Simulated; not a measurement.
Method: DFT PBE, scalar-relativistic, plane waves, PAW. Cutoff 420 eV, Γ-centred meshes of about 0.25 Å⁻¹ or finer for metals and 0.3 Å⁻¹ for insulators (2π included), Gaussian smearing. These runs have no spin polarisation.

All energies are static (0 K, no zero-point motion).

Two forms of Si3IrRu were relaxed alike.

A.

```cif
data_structure
_symmetry_space_group_name_H-M 'P3m1'
_symmetry_Int_Tables_number 156
_cell_length_a 3.9791
_cell_length_b 3.9791
_cell_length_c 5.2937
_cell_angle_alpha 90.000
_cell_angle_beta 90.000
_cell_angle_gamma 120.000
_cell_volume 72.59
loop_
_atom_site_label
_atom_site_type_symbol
_atom_site_symmetry_multiplicity
_atom_site_Wyckoff_symbol
_atom_site_fract_x
_atom_site_fract_y
_atom_site_fract_z
_atom_site_occupancy
Si1 Si 1 b 0.33333 0.66667 0.97147 1
Si2 Si 1 a 0.00000 0.00000 0.37081 1
Si3 Si 1 c 0.66667 0.33333 0.63748 1
Ru1 Ru 1 a 0.00000 0.00000 0.83619 1
Ir1 Ir 1 c 0.66667 0.33333 0.18406 1
```

B.

```cif
data_structure
_symmetry_space_group_name_H-M 'P6_3mc'
_symmetry_Int_Tables_number 186
_cell_length_a 3.7399
_cell_length_b 3.7399
_cell_length_c 12.5948
_cell_angle_alpha 90.000
_cell_angle_beta 90.000
_cell_angle_gamma 120.000
_cell_volume 152.56
loop_
_atom_site_label
_atom_site_type_symbol
_atom_site_symmetry_multiplicity
_atom_site_Wyckoff_symbol
_atom_site_fract_x
_atom_site_fract_y
_atom_site_fract_z
_atom_site_occupancy
Si1 Si 2 b 0.66667 0.33333 0.44299 1
Si2 Si 2 b 0.66667 0.33333 0.05534 1
Si3 Si 2 a 0.00000 0.00000 0.24883 1
Ru1 Ru 2 b 0.33333 0.66667 0.36182 1
Ir1 Ir 2 b 0.33333 0.66667 0.14103 1
```

Problem. Which is lower in energy, and by how much?

Solution. A is lower, by 41 meV/atom. A has space group P3m1 (No. 156), 14.5 Å³/atom and no gap on its mesh; B has space group P6_3mc (No. 186), 15.3 Å³/atom and no gap. Counting Si atoms around Ir and Ru (those within 1.25 times the shortest such distance or 1.15 times the sum of covalent radii, 1.27 where that leaves under three; a plus sign parts nearer from farther groups), A has Ru 7+1, Ir 7+1 and B has Ru 7, Ir 7. The denser one is the lower, and pressure would at first widen the difference. Both come from trial cells of a structure search.

Spin–orbit coupling, which can matter for Ir, is left out. Trial moments fell under 0.15 μB along the way in P3m1 and P6_3mc; another start might hold them. With atoms moved at random, A and B came back.

Wall-clock times, where recorded: PBE single point (2 runs, 5 to 10 atoms), 15 to 35 s each on one thread; PBE cell relaxation (2 runs, 5 to 10 atoms), 77 s to 4.7 min each on one thread; PBE phonon run, 5 min on 3 threads. They ran on AMD EPYC 7R43 (Zen 3). Launch command of the longest: `dft run input.yaml --threads 3 --pin off --max-ram 7680MiB --backend cpu --events-out ev --progress --plain --runs-dir out`. The times give a sense of scale, and aren't a controlled comparison. The hosts were shared with other jobs. The program was a development build.
